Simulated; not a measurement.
LaMg₃ (BiF3-type structure)

Method: PBE, scalar-relativistic; no spin polarisation; PAW, 420 eV, Γ-centred 8×8×8 mesh, 0.05 eV Gaussian smearing; PAW files: the program's generated set soft_2.

```xyz
4
Lattice="0.0000 3.7539 3.7539 3.7539 0.0000 3.7539 3.7539 3.7539 0.0000" Properties=species:S:1:pos:R:3 pbc="T T T"
La    0.0000    0.0000    0.0000
Mg    3.7539    3.7539    3.7539
Mg    1.8770    1.8770    1.8770
Mg    5.6309    5.6309    5.6309
```

The compound is reported in the structure type of the start.

The cell is relaxed to zero pressure at this level.

Path: Γ–X–U | K–Γ–L–W–X, with Γ = (0.000, 0.000, 0.000), X = (0.500, 0.000, 0.500), U = (0.625, 0.250, 0.625), K = (0.375, 0.375, 0.750), L = (0.500, 0.500, 0.500), W = (0.500, 0.250, 0.750) in reciprocal vectors of the calculation's cell.

Levels between -5 and 3 eV from the Fermi level at the path's named points:
```tsv
point	below E_F (eV)	above E_F (eV)
Γ	-0.85 -0.85 -0.85	0.75 0.75 0.79 1.10 1.10 1.10 1.70 1.70 1.70 2.75 2.75 2.75
X	-3.50 -2.75 -2.33 -0.32 -0.32	0.84 1.50 1.57 1.60 1.60 1.62 1.62 1.65 1.79 1.84 1.84
U and K	-3.22 -2.75 -2.68 -0.62 -0.55	0.96 1.55 1.59 1.63 1.63 1.65 1.69 1.70 1.85 2.06 2.56
L	-3.80 -3.54 -0.99 -0.99	0.60 1.17 1.17 1.28 1.46 1.46 1.57 1.65 1.65 1.70 2.54 2.71 2.71
W	-3.10 -2.61 -2.61 -1.68	0.64 0.64 1.45 1.56 1.61 1.62 1.62 1.62 1.71 1.81 1.81
```

(1) By these bands, is it a metal or an insulator, and if it has a gap, where are the band edges on this path?

Answer:

(1) A metal: bands cross the Fermi level.

With 41 valence electrons in the calculation's cell and no magnetic order, the bands, two electrons each, can't all be full or empty: band theory demands a metal. (Only strong correlation, outside this picture, could make a Mott insulator of it.)

No spin–orbit coupling, a notable omission for heavy elements.

Time and hardware: the PBE single point behind this (4 atoms in its input) took 37 s on 2 threads of Intel Xeon Platinum 8259CL (Skylake/Cascade Lake), with a peak memory of 0.55 GiB. Launch command: `dft run input.yaml --threads 2 --pin off --max-ram 2662MiB --backend cpu --events-out ev --progress --plain --runs-dir out`. The host was shared with other jobs. The program was a development build.
